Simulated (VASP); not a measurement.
A run of VASP 6.6.1:

The input INCAR:

```
ALGO = Normal
EDIFF = 1E-6
ENCUT = 520
ISIF = 2
ISMEAR = 0
ISPIN = 2
LASPH = T
LCHARG = T
LDAU = T
LDAUJ = 0 0
LDAUL = 3 -1
LDAUPRINT = 1
LDAUTYPE = 2
LDAUU = 3 0
LELF = T
LMAXMIX = 6
LORBIT = 11
LREAL = F
LVHAR = T
LWAVE = F
MAGMOM = 1 0
NBANDS = 20
NELM = 120
NUPDOWN = 0
PREC = Accurate
SIGMA = 0.05
```

File KPOINTS:

```
k-points
0
Gamma
  6 6 6
```

File POSCAR:

```
CeS
1.0
    0.0000000000      2.8830000200      2.8830000200
    2.8830000200      0.0000000000      2.8830000200
    2.8830000200      2.8830000200      0.0000000000
Ce S
1 1
Direct
    0.5000000000      0.5000000000      0.5000000000
    0.0000000000      0.0000000000      0.0000000000
```

Potentials or basis: VASP PAW LDA potentials, release 64 (Ce, S).

Run with:

```bash
$ cat potpaw_LDA.64/Ce/POTCAR potpaw_LDA.64/S/POTCAR > POTCAR
$ mpirun -np 1 vasp_std > vasp.out
```

Hardware: 1 thread of AMD EPYC 9R14 (Zen 4) (shared host).

How long does it take, and how much memory?

Run time: 37 s on 1 thread of AMD EPYC 9R14 (Zen 4), on a shared host, peak memory 0.16 GiB. Counts: scf iterations 28, k points 16.
